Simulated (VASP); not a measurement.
A run of VASP 6.6.1 is set up as follows.

Contents of INCAR:

```
SYSTEM = C4F
  PREC = Accurate
  ENCUT = 520
  EDIFF = 1E-7
  ISMEAR = 0
  SIGMA = 0.1
  LREAL = .FALSE.
  LASPH = .TRUE.
  NELM = 100
  ALGO = Normal
  ISIF = 2
  LWAVE = .FALSE.
  LCHARG = .TRUE.
  LDIPOL = .TRUE.
  IDIPOL = 3
  DIPOL = 0.5 0.5 0.231
  GGA = PE
  IVDW = 12
  LELF = .TRUE.
  LVHAR = .TRUE.
  LVACPOTAV = .TRUE.
  NBANDS = 34
```

The input KPOINTS:

```
regular mesh
0
G
  6 6 1
  0 0 0
```

File POSCAR:

```
C4F
1.0
    4.9314379192      0.0000000000      0.0000000000
   -2.4657189596      4.2707505152      0.0000000000
    0.0000000000      0.0000000000     18.0000000000
C F
8 2
Direct
    0.1666666667      0.3333333333      0.2222222222
    0.1666666667      0.8333333333      0.2222222222
    0.6666666667      0.3333333333      0.2222222222
    0.6666666667      0.8333333333      0.2222222222
    0.3333333333      0.1666666667      0.2222222222
    0.3333333333      0.6666666667      0.2222222222
    0.8333333333      0.1666666667      0.2222222222
    0.8333333333      0.6666666667      0.2222222222
    0.2635578062      0.5000000000      0.2666666667
    0.7364421938      0.5000000000      0.2666666667
```

Potentials or basis: VASP PAW PBE potentials, release 64 (C, F).

Launch:

```bash
$ cat potpaw_PBE.64/C/POTCAR potpaw_PBE.64/F/POTCAR > POTCAR
$ mpirun -np 1 vasp_std > vasp.out
```

Q: What does it give for the dispersion energy per atom?

A: -0.075 eV.

Q: Predict the largest force.

A: 56.099 eV/Å.

Forces on the atoms (eV/Å):
```
C    -1.545 -25.760 -25.742
C     0.000   3.394  -1.630
C     1.545 -25.760 -25.742
C     0.000   4.966  -2.940
C     0.000  -4.966  -2.940
C    -1.545  25.760 -25.742
C     0.000  -3.394  -1.630
C     1.545  25.760 -25.742
F     2.241   0.000  56.054
F    -2.241   0.000  56.054
```

Caveat: the standard files for N, O and F lose accuracy on very short bonds.

Timing: the PBE+D3(BJ) single point behind this (10 atoms in its input) took 4.1 min on one MPI rank of AMD EPYC 9R45 (Zen 5). The host was shared, so the time is rough.
